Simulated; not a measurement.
Computed with DFT PBE+D3(BJ), scalar-relativistic, plane waves, PAW. All cells share a 420 eV cutoff and Γ-centred k meshes spaced at most about 0.3 Å⁻¹ (2π included). No spin polarisation in the final relaxations.

Temperature and zero-point effects are left out.

Two forms of GeCl2 were relaxed alike.

A.

```xyz
12
Lattice="6.3606 0.0000 0.0000 1.3471 6.9132 0.0000 2.6373 -0.3259 7.6838" Properties=species:S:1:pos:R:3 pbc="T T T"
Ge    7.5927    1.8440    2.7936
Ge    8.8867    1.3724    6.6792
Ge    1.4582    5.2148    1.0045
Ge    2.7522    4.7432    4.8901
Cl    5.4813    1.2062    1.3692
Cl    6.8598    0.7081    5.7078
Cl    6.7360    3.9992    3.4584
Cl    8.0515    3.7707    6.9019
Cl    3.6089    2.5880    4.2254
Cl    2.2934    2.8166    0.7818
Cl    3.4852    5.8791    1.9760
Cl    4.8637    5.3810    6.3146
```

B.

```xyz
6
Lattice="6.1536 -1.9519 0.0000 6.1536 1.9519 0.0000 -1.6197 0.0000 7.0548" Properties=species:S:1:pos:R:3 pbc="T T T"
Ge    2.5928   -0.8553    1.6382
Ge    8.0946   -0.8553    5.4167
Cl    7.1780   -0.7116    2.3249
Cl    6.2234    1.2077    6.4706
Cl    4.4641    1.2077    0.5842
Cl    3.5094   -0.7116    4.7300
```

Question: Which is lower in energy, and by how much?

Answer: A is lower, by 5 meV/atom. A has space group P-1 (No. 2), 28.2 Å³/atom and a gap of 2.84 eV on its mesh; B has space group C2 (No. 5), 28.2 Å³/atom and a gap of 2.67 eV. Counting Cl atoms around Ge (those within 1.25 times the shortest such distance or 1.15 times the sum of covalent radii, 1.27 where that leaves under three; a plus sign parts nearer from farther groups; a slash parts the counts of unlike sites), A has Ge 3/3+1 and B has Ge 5. Both come from invented guesses.

Kohn–Sham gaps at this level usually fall short of measured ones. Cells relaxed within their symmetry can be saddle points. The P-1 cell of GeCl2 came from shaking the C2 one.

Cost: of two of the runs behind this (PBE+D3(BJ) cell relaxation; inputs of 6 to 12 atoms), the shorter took 17 s of wall time and the longer 1.9 min, on 4 threads of Arm Neoverse V1. Launch command: `dft run input.yaml --threads 4 --pin off --max-ram 8192MiB --backend cpu --events-out ev --progress --plain --runs-dir out`. The hosts were shared, so the times are rough. The program was a development build.
